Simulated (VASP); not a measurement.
# PbS: screened Coulomb integrals of an active space by constrained RPA: how much room the molecule needs

PbS, molecule in box, 2 atoms in the cell. PBE, constrained RPA for the effective Coulomb interaction; PAW potentials S_GW, Pb_d_GW (PBE set).

| Room added around the molecule (Å) | Empty bands asked for | Screened Coulomb integral, mean over all pairs of target states (eV) | Bare Coulomb integral, mean over all pairs (eV) |
|---|---|---|---|
| 5 | 54 | 4.62 | 8.74 |
| 7 | 137 | 6.03 | 7.99 |
| 9 | 275 | 6.27 | 7.71 |
| 11 | 484 | 6.32 | 7.60 |

Limits: bands 10 and 11 have equal energies; bands 12 and 13 have equal energies, and equal levels are mixed arbitrarily, so single integrals with them aren't fixed.

## Input of the first row

INCAR.step1:
```
SYSTEM = PbS
ALGO = Normal
EDIFF = 1E-7
ENCUT = 350
GGA = PE
ISMEAR = -1
LASPH = .TRUE.
LCHARG = .FALSE.
LWAVE = .TRUE.
NELM = 150
PREC = Accurate
SIGMA = 0.02
```

INCAR.step2, as INCAR.step1 but for:
```
- NELM = 150
+ LOPTICS = .TRUE.
+ NBANDS = 65
+ NELM = 40
+ NELMIN = 12
```

INCAR.step3:
```
SYSTEM = PbS
ALGO = CRPA
ENCUT = 350
ENCUTGW = 80
GGA = PE
ISMEAR = -1
LASPH = .TRUE.
LCHARG = .FALSE.
LOCALIZED_BASIS = BLOCH
LWAVE = .FALSE.
NBANDS = 72
NCRPA_BANDS = 10 11 12 13
NTARGET_STATES = 10 11 12 13
PREC = Accurate
PRECFOCK = Fast
SIGMA = 0.02
```

KPOINTS:
```
k-points
0
Gamma
  1 1 1
```

POSCAR:
```
PbS
1.0
    5.0000000000      0.0000000000      0.0000000000
    0.0000000000      5.0000000000      0.0000000000
    0.0000000000      0.0000000000      7.2900000000
S Pb
1 1
Direct
    0.5000000000      0.5000000000      0.3431506900
    0.5000000000      0.5000000000      0.6568493100
```

Commands (each step's output is kept before the next begins):
```
cat potpaw_PBE.64/S_GW/POTCAR potpaw_PBE.64/Pb_d_GW/POTCAR > POTCAR
cp INCAR.step1 INCAR
mpirun -np 8 vasp_std > vasp.out
cp INCAR.step2 INCAR
mpirun -np 8 vasp_std > vasp.out
cp INCAR.step3 INCAR
mpirun -np 8 vasp_std > vasp.out
```

VASP 6.6.1 took 13 s on 8 cores (Intel Xeon Platinum 8375C @ 2.90GHz (Ice Lake)), a shared host.
